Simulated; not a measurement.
**LaSi2 (ThSi2-type structure)**

**What was measured.** From a printed reference work, data compilation, original work of 1971, for a bulk crystal of LaSi2: lattice constant a 4.322 Å; lattice constant c 13.86 Å.

Computed with an electronic-structure code (plane waves, PAW, 420 eV cutoff): PBE, scalar-relativistic, no spin polarisation, 10×10×10 k-mesh, Gaussian smearing of 0.05 eV. The datasets are the program's generated set soft_2.

```cif
data_structure
_symmetry_space_group_name_H-M 'P 1'
_symmetry_Int_Tables_number 1
_cell_length_a 7.5998
_cell_length_b 7.5998
_cell_length_c 7.5998
_cell_angle_alpha 146.887
_cell_angle_beta 146.887
_cell_angle_gamma 47.531
_cell_volume 130.48
loop_
_atom_site_label
_atom_site_type_symbol
_atom_site_fract_x
_atom_site_fract_y
_atom_site_fract_z
_atom_site_occupancy
La1 La 0.00000 0.00000 0.00000 1
La2 La 0.75000 0.25000 0.50000 1
Si1 Si 0.41515 0.41515 0.00000 1
Si2 Si 0.16515 0.66515 0.50000 1
Si3 Si 0.33485 0.83485 0.50000 1
Si4 Si 0.58485 0.58485 0.00000 1
```

The compound is reported in the structure type of the start.

The geometry was relaxed with PBE and stays fixed; the gap of the first row includes a band path, the others are on their meshes. A negative pressure means that the level wants a smaller cell.

| level | k-mesh | gap (eV) | P (GPa) | f electrons (Löwdin) | rough cost (core-min) |
| --- | --- | --- | --- | --- | --- |
| PBE | 10×10×10 | metal | 0.0 | 0.22 | – |
| PBEsol | 10×10×10 | metal | -2.7 | 0.22 | 0.4 |
| PBE with spin–orbit coupling | 10×10×10 | metal | 0.0 | 0.22 | 3 |
| r²SCAN | 10×10×10, 500 eV | metal | 0.1 | 0.21 | 0.9 |

Question: What do the gap and the pressure become under LDA (10×10×10)?

Answer: Gap zero (metallic), pressure -4.3 GPa; cost of the order of 20 core-seconds.

**Why the levels differ.**

To first order a pressure P at this geometry moves the equilibrium volume by ΔV/V ≈ P/B0, with B0 = 78 GPa from PBE's equation of state: PBEsol −2.73/78.0 = −3.5 %, about 21.0 Å³/atom; LDA −4.31/78.0 = −5.5 %, about 20.5 Å³/atom (from 21.75). These are estimates, not relaxations.

The pressures rise from LDA over PBEsol to PBE. The gradient terms favour an uneven density and so weaken the binding; PBEsol's are smaller than PBE's, and LDA has none.

**Against experiment.** Measured lattice constant a of LaSi2: 4.322 Å (a printed reference work, data compilation, original work of 1971). This calculation gives 4.331 Å (+0.2 %). A measured lattice constant c of LaSi2 is 13.86 Å (a printed reference work, data compilation, original work of 1971); the calculated 13.911 Å misses it by +0.4 %. The calculation is for a static lattice, without zero-point motion or thermal expansion.

Pressures are a third of the stress tensor's trace; costs are rough, on shared cores (Intel(R) Xeon(R) Platinum 8488C (Sapphire Rapids)).
